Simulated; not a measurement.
This guess for K2SnO3 is about to be relaxed.

Space group R-3m:H (No. 166). a = 5.908 Å, b = 5.908 Å, c = 12.519 Å, α = 90.00°, β = 90.00°, γ = 120.00°
| atom | site | symmetry | x | y | z |
| --- | --- | --- | --- | --- | --- |
| K | 6c | 3m | 0.3333 | 0.6667 | 0.2960 |
| Sn | 3a | -3m | 0.0000 | 0.0000 | 0.0000 |
| O | 9d | .2/m | 0.1667 | 0.3333 | 0.8333 |

Computed with DFT PBE, scalar-relativistic, plane waves, PAW. Cutoff 420 eV, Gaussian smearing, Γ-centred meshes. Cell and atoms relax first on a coarse mesh and then on a finer one. In between, the cell is made exact in the group found at 0.06 Å. In metals the finer mesh still leaves noise of several meV/atom or more. The steps can't lower the symmetry of their start. No spin polarisation.

A guess keeps its type if space group and coordination stay and the shape of the cell changes little (axis ratios within about 15 %, angles within 6°); the volume may change.

Task: Does it keep its structure type, or change into something else?

Result: It doesn't keep its type. The symmetry stays R-3m (No. 166). The volume per atom shrinks by 27.0 %, from 21.0 to 15.3 Å³. The shortest distance goes from 2.69 Å (Sn–O) to 2.28 Å (Sn–O). The ratio c/a of the conventional cell changes by a factor of 0.70. Counting neighbours within 15 % of an atom's shortest distance, the start has K 13, O 8, Sn 6 and the end K 4, O 4, Sn 6. In detail, at the end around K lie 3 O at 2.43 Å, 1 K at 2.52 Å, 1 Sn at 3.18 Å, 6 O at 3.25 Å and 3 Sn at 3.47 Å; around Sn lie 6 O at 2.28 Å, 2 K at 3.18 Å and 6 K at 3.47 Å; O has 2 Sn at 2.28 Å and 2 K at 2.43 Å.

```
K Sn O
1.0
     2.99495    1.72913    2.96179
    -2.99495    1.72913    2.96179
     0.00000   -3.45827    2.96179
K Sn O
2 1 3
Direct
  0.64188 0.64188 0.64188
  0.35812 0.35812 0.35812
  0.00000 0.00000 0.00000
  0.00000 0.00000 0.50000
  0.00000 0.50000 0.00000
  0.50000 0.00000 0.00000
```

The last run used a 12×12×12 mesh for its 6-atom cell and Gaussian smearing of 0.10 eV. Symmetry constrained the relaxation, so the result can be a saddle point. Another cell of K2SnO3 relaxed alike, in P6_3/mmc, lies 153 meV/atom lower, so this cell isn't the stable form at this level.

Wall-clock times, where recorded: PBE single point (6 atoms), 6.9 s; PBE cell relaxation (3 runs, 6 to 12 atoms), 1.7 to 3 min each. They ran on one thread of Intel Xeon at 2.7 GHz. Launch command: `dft run input.yaml --threads 1 --pin off --max-ram 2560MiB --backend cpu --events-out ev --progress --plain --runs-dir out`. Each time covers all that its run computed. The hosts were shared, and the program was a development build.
